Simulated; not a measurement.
## H started at a second open point in rocksalt SrO, 65 atoms, charge 0

All numbers come from an electronic-structure code (PAW, plane waves, no spin–orbit coupling) at the single k point (¼, ¼, ¼) without its symmetry partners. The atoms were relaxed with PBEsol in a fixed cell; other functionals are single points on those atoms unless said otherwise. The valence top and gap of the host come from its small cell on a dense mesh, with the band extrema sought between the mesh points, lined up by the mean potential, PBEsol gap 3.20 eV, HSE06 gap 4.79 eV.

Cell: a = 10.245 Å, b = 10.245 Å, c = 10.245 Å, α = 90.00°, β = 90.00°, γ = 90.00°.

Nearest atoms after relaxation, from the placed atom (for vacancies from the middle of the vacant sites): Sr at 2.25 Å, Sr at 2.25 Å, Sr at 2.25 Å, Sr at 2.25 Å, O at 2.28 Å, O at 2.29 Å, O at 2.29 Å, O at 2.29 Å.

Chemical potentials μ are those of reference phases of the elements at zero temperature by the same functional (the usual solids, diamond for C, grey Sn, and the molecules H2, N2, O2, F2, Cl2, Br2 and S8).

| functional | E(defect) − E(host) − Σ nμ + q·E_VBM (eV) | monopole (eV) | alignment (eV) | formation energy at E_F = VBM (eV) | moment (μB) | wall time, shared host |
| --- | --- | --- | --- | --- | --- | --- |
| PBEsol | 2.29 | 0.00 | 0.00 | 2.29 | 1.0 | 21 s on NVIDIA GB300 (relaxation) |

Task: Estimate the formation energy and moment that HSE06 gives on these atoms.

Result: 2.73 eV at E_F = VBM, moment 1.0 μB.

HSE06 one-electron levels near the gap (the ten most localised at most), from the host's valence top:

```
level (eV)  spin  filling  atoms sharing it  element of the atom with most weight
     -0.29  down     1.00              22.6                                spread
     -0.29  down     1.00              22.6                                spread
     -0.27  down     1.00               5.2                                     O
     -0.27  down     1.00              17.7                                     O
     -0.27  down     1.00              17.8                                     O
     -0.26    up     1.00              24.8                                spread
     -0.16  down     1.00              12.5                                     O
     -0.16  down     1.00              12.5                                     O
      0.62    up     1.00               6.7                                     H
      3.06  down     0.00               4.2                                     H
```

All elements are taken at their own reference at once; growth conditions shift these energies, within the limits that competing phases set.

One k point and a cell of this size can leave errors of several tenths of an eV in such numbers.
